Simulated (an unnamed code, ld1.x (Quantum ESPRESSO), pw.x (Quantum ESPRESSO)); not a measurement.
From atom to crystal: TM potential for Nb (Z = 41)

* Element: niobium
* Generator: ld1.x (Quantum ESPRESSO) 7.5
* Type: norm-conserving Troullier–Martins (Kleinman–Bylander form)
* Functional: PBE
* Relativity: scalar-relativistic
* Frozen core: [Kr]
* Valence charge: 5
* Reference configuration: 4d4 5s1 5p0
* Partial waves: 5s (bound): rc 2.95 bohr; 5p (bound, empty): rc 4.20 bohr; 4d (bound): rc 2.25 bohr
* Local potential: all-electron potential smoothed inside 3.65 bohr (lloc = -1)
* Core correction: a·sin(br)/r model core, default radius (core density twice the valence density)

Atomic tests: cutoffs needed: 30 Ry and 40 Ry (the cutoffs (Ry, on a coarse ladder) from which the occupation-weighted sum of valence levels, in a spherical-Bessel basis at the reference potential, stays within 10 and 1 mRy of its value at 400 Ry); ghost test: no extra level below or beside the all-electron valence levels (s, p, d, f tested) (spherical-Bessel basis up to 400 Ry, 20 bohr box); configuration tests: 1 of 7 tests not solved or not reliable.

Crystal test: diamond Nb in pw.x 7.5, no spin, 8³ k-points, Fermi–Dirac smearing 0.01 Ry, cutoffs 50/200 Ry. The reference is all-electron LAPW (unnamed code) with the same functional, mesh and smearing; V0 and B0 come from Birch–Murnaghan fits to the pressures at five volumes. Errors are pseudo minus all-electron; Δ is the rms difference of the E(V) curves that follow from these fits, minima aligned, over ±6 % about the mean V0. Mesh and smearing are coarse, so the numbers serve the comparison and aren't converged zero-temperature values; the lattice is a test structure that the element need not adopt.

All-electron: a0 = 5.922 Å (V0 = 25.96 Å³/atom), B0 = 64.5 GPa.

Q: How far does the potential miss the all-electron equation of state?

A: mean pressure error (GPa): +2.03; a0 (Å): 5.985; a0 error (%): +1.07; B0 error (%): -6.9; Δ (meV/atom): 11.3. The largest radius (4.20 bohr) exceeds half the bond length (2.42 bohr), so the spheres overlap, which is one possible source of error among others. This is a poor potential for the solid. Atomic configuration tests: 1 of 7 tests not solved or not reliable.

```json
{"V (Å³/atom)": "24.643", "P all-electron (GPa)": "3.74", "P pseudo (GPa)": "5.91"}
{"V (Å³/atom)": "25.291", "P all-electron (GPa)": "1.78", "P pseudo (GPa)": "3.89"}
{"V (Å³/atom)": "25.940", "P all-electron (GPa)": "0.06", "P pseudo (GPa)": "2.09"}
{"V (Å³/atom)": "26.588", "P all-electron (GPa)": "-1.47", "P pseudo (GPa)": "0.49"}
{"V (Å³/atom)": "27.237", "P all-electron (GPa)": "-2.80", "P pseudo (GPa)": "-0.93"}
```

Q: At the middle volume, how do free energy and pressure move when the wave cutoff is lowered (ecutrho kept at four times it)?

A:

| cutoff (Ry) | shift of F (meV/atom) | shift of P (GPa) |
| --- | --- | --- |
| 22 | +1063.4 | -26.08 |
| 30 | +86.4 | -3.98 |
| 40 | +1.2 | -0.05 |

The run at the middle volume (29 k-points, 9 iterations) took about 8.2 s on one core of a shared host (Neoverse-V2, 32 threads, 247 GiB, load 23).
